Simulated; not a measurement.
**Run, KCl**

Input file of the program:

```yaml
crystal:
  lattice:
    - [4.873594, 0.0, 0.0]
    - [0.0, 4.873594, 0.0]
    - [0.0, 0.0, 4.873594]
  atoms:
    - { symbol: K, position: [0.0, 0.0, 0.0] }
    - { symbol: Cl, position: [0.5, 0.5, 0.5] }
  symmetry: { tolerance: 0.0003 }
kpoints:
  mp_grid: { grid: [5, 5, 5], shift: [0, 0, 0] }
  band_path:
    path:
      - [0.0, 0.0, 0.0]
      - [0.0, 0.5, 0.0]
      - [0.5, 0.5, 0.0]
      - [0.0, 0.0, 0.0]
      - [0.5, 0.5, 0.5]
      - [0.0, 0.5, 0.0]
      - [0.5, 0.5, 0.5]
      - [0.5, 0.5, 0.0]
    npoints: 8
magnetization:
  spin_polarized: false
scf:
  occupations: { method: fermi_dirac, width: 0.0415 }
  lower_state_search: "off"
  max_iter: 200
hamiltonian:
  pseudopotentials: { kind: paw }
  xc: pbe
basis:
  ecutwfc: 420
  fft_grid_basis: typed
output:
  forces: true
  stress: true
  eigenvalues: true
  bader: true
  populations: true
  elf: true
  write_potential: true
  volumetric_format: npy
  dos:
    e_range: [-12, 8]
    de: 0.05
    projected: { site_lists: { Cl: [Cl], K: [K] } }
checkpoint:
  read: saved_state
```

The run starts from an earlier solution of this cell. 

Excerpt of what it printed:

```
Pseudopotentials: kind: paw
Pseudopotential: K, paw, valence charge 9, recommended cutoff 420 eV (normal), K.paw
Pseudopotential: Cl, paw, valence charge 7, recommended cutoff 420 eV (normal), Cl.paw
Functional definition: PBE
  exchange = pbe_x(kappa = kappa, mu = beta*pi^2/3)
  correlation = pbe_c(beta = beta)
Crystal: 2 atoms, lattice volume = 115.757 Å³
Basis set: ecut = 420 eV, 2301 PW (Γ), exchange–correlation on 72×72×72 points (8 copies of the dense FFT grid, shifted against one another)
Bands: 12, of which v1, the nominal top of the filled ones, is band 8 counted from 1 (7 counted from 0)
Symmetry: 48 space group operations
Space group: Pm-3m (ITA 221), of the structure as read, at distance tolerance 1.5e-3 Å
k-points: 10 of 125
Initial density: read from a saved state, or passed on in memory by an earlier SCF of this step, an earlier step, the calling program or the single point that the run made first
Functional: x = pbe(κ = 0.804, μ = 0.2195), c = pbe(β = 0.0667)
SCF iter   1: F=—  Δρ=1.66e-4  dr2=4.01e-5
SCF iter   2: F=—  Δρ=7.92e-5  dr2=7.17e-6
SCF iter   3: F=—  Δρ=2.63e-5  dr2=1.19e-6
SCF iter   4: F=-2620.1535 eV  Δρ=5.36e-6  dr2=2.09e-8
Free energy (F): -2620.1535 eV
Harris-Foulkes:  -2620.1535 eV  (|F-HF|=2.54e-7)
Internal energy: -2620.1535 eV  (E = F + TS)
E sigma→0 (E₀):  -2620.1535 eV
Fermi energy:    0.0951 eV
--- Stress (GPa, compression-positive) ---
       -2.5326       0.0000       0.0000
        0.0000      -2.5326       0.0000
        0.0000       0.0000      -2.5326
  P = ⅓ Tr σ = -2.5326 GPa (-25.326 kbar)
--- Löwdin populations: 2 sites ---
  site symbol       q [e]
     0      K      8.1763
     1     Cl      7.7656
  spilling = 0.0036 (of n_electrons = 16.0000)
--- Bader charges: 2 sites ---
  site symbol  charge [e]  shift [e]
     0      K      0.9264     0.0000
     1     Cl     -0.9264     0.0000
```

Total energies depend on the potentials used, so only differences within one code and one set of settings carry meaning.

Origin: a known structure type with other elements, at an estimated volume, so it need not be a known compound.

Run time: the run behind this (2 atoms in its input) took 7.8 s on one thread (processor not recorded). The program was a development build.
